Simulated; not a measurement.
An input:

```yaml
crystal:
  lattice:
    - [3.0522266313, 0.0, 0.0]
    - [-1.5261133156, 2.6433058008, 0.0]
    - [0.0, 0.0, 4.8352394218]
  atoms:
    - { symbol: Ti, position: [0.3333333333, 0.6666666667, 0.25] }
    - { symbol: Ti, position: [0.6666666667, 0.3333333333, 0.75] }
hamiltonian:
  xc: pbe
  pseudopotentials:
    kind: paw
    paw:
      Ti: "pseudopotentials/Ti.paw"
basis:
  ecutwfc: 420
  fft_grid_basis: typed
kpoints:
  mp_grid: { grid: [20, 20, 11], shift: [0, 0, 0] }
magnetization:
  spin_polarized: false
scf:
  occupations: { method: fermi_dirac, width: 0.1 }
output:
  stress: true
```

and its output:

```
Engine: dft, x86_64-unknown-linux-gnu
Pseudopotentials: kind: paw
Pseudopotential: Ti, paw, valence charge 12, recommended cutoff 420 eV (normal) 
Functional definition: PBE
  parameter kappa = 0.804
  parameter beta = 0.06672455060314922
  exchange = pbe_x(kappa = kappa, mu = beta*pi^2/3)
  correlation = pbe_c(beta = beta)
Crystal: 2 atoms, lattice volume = 39.011 Å³
Basis set: ecut = 420 eV, 761 PW (Γ)
Bands: 16, of which v1, the nominal top of the filled ones, is band 12 counted from 1 (11 counted from 0)
Symmetry: 24 space group operations
Space group: P63/mmc (ITA 194), of the structure as read, at distance tolerance 3.4e-5 Å
k-points: 264 of 4400
Non-local potential: Ti, projectors of the file, l = 0: 3, l = 1: 2, l = 2: 3, l = 3: 1
PAW form: soft (Blöchl's): semilocal exchange-correlation on the pseudo side does not see the compensation charge
PAW one-centre angular grid: Ti, 590 points (default); XC on 64 Gauss nodes
Initial density: superposition of atomic densities (neutral atoms: chi_scale 0, normalization atom), corrected by the library's trained network
Initial wavefunctions: pseudopotential atomic-orbital guess
Functional: x = pbe(κ = 0.804, μ = 0.2195149727645171), c = pbe(β = 0.06672455060314922)
SCF iter   1: F=—  HF=-4999.224712 eV  |F-HF|=—  |Δ(HF+E_count)|=         —  Δρ=4.18e-3  dr2=3.80e-3  ethr=1.77e-3  ⟨swp⟩=4.4  Hψ=39516  notcnv=0
automatic band count: the SCF goes on with 20 bands, as 16 were too few: the levels above may hold too much charge
SCF iter   2: F=—  HF=-4999.224024 eV  |F-HF|=—  |Δ(HF+E_count)|=   6.88e-4  Δρ=2.16e-3  dr2=1.22e-3  ethr=1.58e-5  ⟨swp⟩=1.0  Hψ=7392  notcnv=0
SCF iter   3: F=—  HF=-4999.224151 eV  |F-HF|=—  |Δ(HF+E_count)|=   1.27e-4  Δρ=2.56e-4  dr2=1.40e-5  ethr=5.09e-6  ⟨swp⟩=2.4  Hψ=7100  notcnv=0
SCF iter   4: F=—  HF=-4999.224155 eV  |F-HF|=—  |Δ(HF+E_count)|=   4.19e-6  Δρ=6.18e-5  dr2=1.07e-6  ethr=5.82e-8  ⟨swp⟩=2.8  Hψ=9452  notcnv=0
iter 5 did not close the SCF: its close was put off for the readings that it lacked (scf_convergence_deferred on its scf_iter line)
SCF iter   5: F=-4999.224155 eV  HF=-4999.224155 eV  |F-HF|=3.44e-9  |Δ(HF+E_count)|=   1.47e-7  Δρ=5.40e-6  dr2=5.80e-9  ethr=4.45e-9  ⟨swp⟩=2.6  Hψ=8389  notcnv=0
SCF iter   6: F=-4999.224155 eV  HF=-4999.224155 eV  |F-HF|=5.82e-11  |Δ(HF+E_count)|=   4.48e-9  Δρ=5.53e-7  dr2=1.07e-10  ethr=2.42e-11  ⟨swp⟩=1.7  Hψ=15353  notcnv=0
SCF 1 converged in 6 iterations: F = -4999.224155 eV  dr2 = 1.07e-10
SCF converged after 6 iterations
Free energy (F): -4999.224155 eV
Harris-Foulkes:  -4999.224155 eV  (|F-HF|=5.82e-11)
Internal energy: -4999.135200 eV  (E = F + TS)
E sigma→0 (E₀):  -4999.179678 eV
Entropy (-TS):   -0.088955 eV (-44.478 meV/atom)
Fermi energy:    11.623348 eV
--- Per-component energies (eV) ---
  E_band       = -359.126582
  E_kinetic    = 539.108429
  E_local      = -1752.228033  (includes V_loc(G=0)·N_el)
  E_nonlocal   = 15.947965
  E_hartree    = 709.880194
  E_xc         = -192.976443
  E_vxc        = -241.215143  (∫ρ·V_xc dr)
  E_paw        = -2094.401223  (= ΣΔE_a)
  E_vpaw       = -340.499922  (= ΣTr[D̂ρ^β])
  E_aug_tail   = 0.000258  (compensation charges beyond the density's cutoff)
  E_ewald      = -2224.466348
  E_smearing   = -0.088955  (= −TS)
  E_closure    = 0.000000  (closes the sum)
  Σ components = -4999.224155   (vs F -4999.224155, Δ=0.00e0)
--- Stress (GPa, compression-positive) ---
      -10.148341       0.000000       0.000000
        0.000000     -10.148341       0.000000
        0.000000       0.000000     -10.340620
  P = ⅓ Tr σ = -10.2124 GPa (-102.124 kbar)
```

Timing: the PBE equation of state behind this (2 atoms in its input) took 12 s on one thread (processor not recorded). The program was a development build.
